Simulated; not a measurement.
Polymorphs of SrDy3Ru

All numbers below come from DFT PBE, scalar-relativistic, plane waves, PAW, and for the lanthanide a 4f-in-core norm-conserving potential. All cells share a 630 eV cutoff and Γ-centred k meshes spaced at most about 0.3 Å⁻¹ (about 0.25 or finer for metals, 2π included). Spin is collinear in cells that carry moments; the others ran without spin or lost their moments.

Energies over the elements count from the elements' standard structures at the same level, with no fitted energy shifts.

These are static total energies at zero pressure. The comparison covers the computed candidates alone. Another magnetic order may lie lower.

Invented guesses were relaxed alike, and ends that match in structure, energy and magnetic state were merged. ΔE counts from the first row. Coordination counts all near atoms (those within 1.25 times the shortest distance at each site; a plus sign parts nearer from farther groups). The ends were matched against large subsets of the Crystallography Open Database and the Materials Project, so a missing match doesn't prove that a structure is unreported.

```tsv
#	reached from	type and space group	atoms	Å³/atom	coordination	ΔE (meV/atom)	gap on mesh (eV)	moments	in databases
1	LaNiO3 type (Pm-3m)	antiperovskite, Pm-3m (No. 221)	5	32.8	Sr 12+8, Dy 2, Ru 6	0	0.00	none	no match
2	random cell	P6/mmm (No. 191)	5	37.8	Sr 2, Dy 6, Ru 8	677	0.00	none	no match
3	random cell	P6/mmm (No. 191)	5	37.7	Sr 2, Dy 6+4, Ru 2	1640	0.00	none	no match
4	ZrBRh3 type (Pm-3m)	antiperovskite, Pm-3m (No. 221)	5	30.5	Sr 6, Dy 2, Ru 12+8	1956	0.00	parallel, 1.9 μB	no match
```

The lowest: Space group Pm-3m (No. 221), cubic, a = 5.475 Å. Sr is surrounded by 12 Dy at 3.87 Å; around Dy lie 2 Ru at 2.74 Å, 4 Sr at 3.87 Å and 8 Dy at 3.87 Å; around Ru lie 6 Dy at 2.74 Å. Its energy over the elements is −0.13 eV/atom. A negative formation energy is needed for stability but isn't enough: competing phases decide. An observed structure of this formula, if there is one, may be missing.

```yaml
crystal:
  lattice:
    - [5.47544, 0.00000, 0.00000]
    - [0.00000, 5.47544, 0.00000]
    - [0.00000, 0.00000, 5.47544]
  atoms:
    - { symbol: Sr, position: [0.50000, 0.50000, 0.50000] }
    - { symbol: Dy, position: [0.50000, 0.00000, 0.00000] }
    - { symbol: Dy, position: [0.00000, 0.50000, 0.00000] }
    - { symbol: Dy, position: [0.00000, 0.00000, 0.50000] }
    - { symbol: Ru, position: [0.00000, 0.00000, 0.00000] }
```

The second: Space group P6/mmm (No. 191), hexagonal, a = 6.116 Å, c = 5.833 Å. Sr is surrounded by 2 Ru at 2.92 Å and 12 Dy at 4.23 Å; Dy has 2 Ru at 3.06 Å, 4 Dy at 3.06 Å and 4 Sr at 4.23 Å; around Ru lie 2 Sr at 2.92 Å and 6 Dy at 3.06 Å. Counting all near atoms, the first has Sr 12+8, Dy 2, Ru 6 and the second has Sr 2, Dy 6, Ru 8. Cells relaxed within their symmetry can be saddle points.

```cif
data_structure
_symmetry_space_group_name_H-M 'P6/mmm'
_symmetry_Int_Tables_number 191
_cell_length_a 6.1155
_cell_length_b 6.1155
_cell_length_c 5.8329
_cell_angle_alpha 90.000
_cell_angle_beta 90.000
_cell_angle_gamma 120.000
_cell_volume 188.92
loop_
_atom_site_label
_atom_site_type_symbol
_atom_site_symmetry_multiplicity
_atom_site_Wyckoff_symbol
_atom_site_fract_x
_atom_site_fract_y
_atom_site_fract_z
_atom_site_occupancy
Sr1 Sr 1 b 0.00000 0.00000 0.50000 1
Dy1 Dy 3 f 0.50000 0.00000 0.00000 1
Ru1 Ru 1 a 0.00000 0.00000 0.00000 1
```

Some types were kept out of the candidates beforehand, so the set may lack a known form.

The lanthanide is trivalent by construction, without f bands, f moments or other valences. The reference runs of the other elements, and any phases without the lanthanide, used 420 eV, which shifts energies against them by under 10 meV/atom. The lanthanide's reference is the lowest of its hcp, dhcp and fcc cells.
